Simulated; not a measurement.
Theory: DFT PBE, scalar-relativistic, plane waves, PAW. Each cell gets a short relaxation within its symmetry: 420 eV, a coarse mesh through Γ, smearing of 0.2 eV, at most 16 steps to 0.08 eV/Å and 0.8 GPa. No spin polarisation. Energies are free energies per atom, good to about 0.1 eV/atom between metallic cells, end volumes are rough, and groups of ends are read at 0.1 Å.

Two trial cells of LuIn2SiAu2, not yet relaxed:

A.

```cif
data_structure
_symmetry_space_group_name_H-M 'Cmmm'
_symmetry_Int_Tables_number 65
_cell_length_a 5.7169
_cell_length_b 9.5175
_cell_length_c 4.6047
_cell_angle_alpha 90.000
_cell_angle_beta 90.000
_cell_angle_gamma 90.000
_cell_volume 250.54
loop_
_atom_site_label
_atom_site_type_symbol
_atom_site_symmetry_multiplicity
_atom_site_Wyckoff_symbol
_atom_site_fract_x
_atom_site_fract_y
_atom_site_fract_z
_atom_site_occupancy
Lu1 Lu 2 a 0.00000 0.00000 0.00000 1
In1 In 4 i 0.50000 0.83582 0.00000 1
Si1 Si 2 c 0.50000 0.00000 0.50000 1
Au1 Au 4 f 0.25000 0.75000 0.50000 1
```

B.

```cif
data_structure
_symmetry_space_group_name_H-M 'P-3m1'
_symmetry_Int_Tables_number 164
_cell_length_a 4.2846
_cell_length_b 4.2846
_cell_length_c 7.1346
_cell_angle_alpha 90.000
_cell_angle_beta 90.000
_cell_angle_gamma 120.000
_cell_volume 113.43
loop_
_atom_site_label
_atom_site_type_symbol
_atom_site_symmetry_multiplicity
_atom_site_Wyckoff_symbol
_atom_site_fract_x
_atom_site_fract_y
_atom_site_fract_z
_atom_site_occupancy
Lu1 Lu 1 a 0.00000 0.00000 0.00000 1
In1 In 2 d 0.33333 0.66667 0.66814 1
Si1 Si 1 b 0.00000 0.00000 0.50000 1
Au1 Au 2 d 0.33333 0.66667 0.26408 1
```

Problem. Which is lower as given, and which after relaxing?

Solution. As given, A is lower by 0.19 eV/atom. Relaxed, B is lower by 0.25 eV/atom, so the order turns round. A goes from Cmmm at 20.9 Å³/atom to Cmmm at 22.3 Å³/atom and gains 0.04 eV/atom. B goes from P-3m1 at 18.9 Å³/atom to P-3m1 at 20.8 Å³/atom and gains 0.47 eV/atom. The closest pair in A goes from Si–Au at 2.78 Å to Si–Au at 2.66 Å. The closest pair in B goes from In–Au at 2.52 Å to In–Au at 2.87 Å. At the end: counting Au, In or Lu atoms around Si (for each partner element, those within 1.25 times its shortest distance or 1.15 times the sum of covalent radii, where it is the nearest in units of that sum or under 1.3; a plus sign parts groups by distance over the sum of covalent radii), A has Si 12 and B has Si 2+6.

These runs have no spin–orbit coupling, which can matter for Au.

Timing: of two of the runs behind this (PBE cell relaxation; inputs of 6 atoms), the shorter needed 27 s of wall time and the longer 33 s, on one thread of AMD EPYC 9R45 (Zen 5). Launch command: `dft run input.yaml --threads 1 --pin off --max-ram 2560MiB --backend cpu --events-out ev --progress --plain --runs-dir out`. The hosts were shared, so the times are rough. The program was a development build.
